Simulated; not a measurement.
Rb3NbS3 (R3m) at 2 levels of theory

One geometry, relaxed with PBE; plane waves with PAW potentials, scalar-relativistic. No spin polarisation. Gaps are the least over mesh and band path; pressure is positive in compression.

```yaml
crystal:
  lattice:
    - [5.62157, 3.24562, 2.26245]
    - [-5.62157, 3.24562, 2.26245]
    - [0.00000, -6.49123, 2.26245]
  atoms:
    - { symbol: Rb, position: [0.53235, 0.53235, 0.13087] }
    - { symbol: Rb, position: [0.53235, 0.13087, 0.53235] }
    - { symbol: Rb, position: [0.13087, 0.53235, 0.53235] }
    - { symbol: Nb, position: [0.89531, 0.89531, 0.89531] }
    - { symbol: S, position: [0.66851, 0.02005, 0.02005] }
    - { symbol: S, position: [0.02005, 0.02005, 0.66851] }
    - { symbol: S, position: [0.02005, 0.66851, 0.02005] }
```

```json
{"level": "PBE", "cutoff (eV)": "420", "k mesh": "6×6×6", "gap (eV)": "0.95", "pressure (GPa)": "0.0"}
```

Q: What comes out on the same cell with PBEsol?

A:
```csv
level,cutoff (eV),k mesh,gap (eV),pressure (GPa)
PBEsol,420,6×6×6,0.88,-1.3
```

It was reached by relaxing an invented guess, and it needn't be the stable form of this composition.

Wall times with 7 atoms in the input, where recorded: PBE cell relaxation (2 runs), 18 to 93 s each; PBE single point, 3.8 min; PBEsol single point, 4 min. They ran on one thread of AMD EPYC 7R43 (Zen 3). Each time covers all that its run computed. The hosts were shared, so the times are rough. The program was a development build.
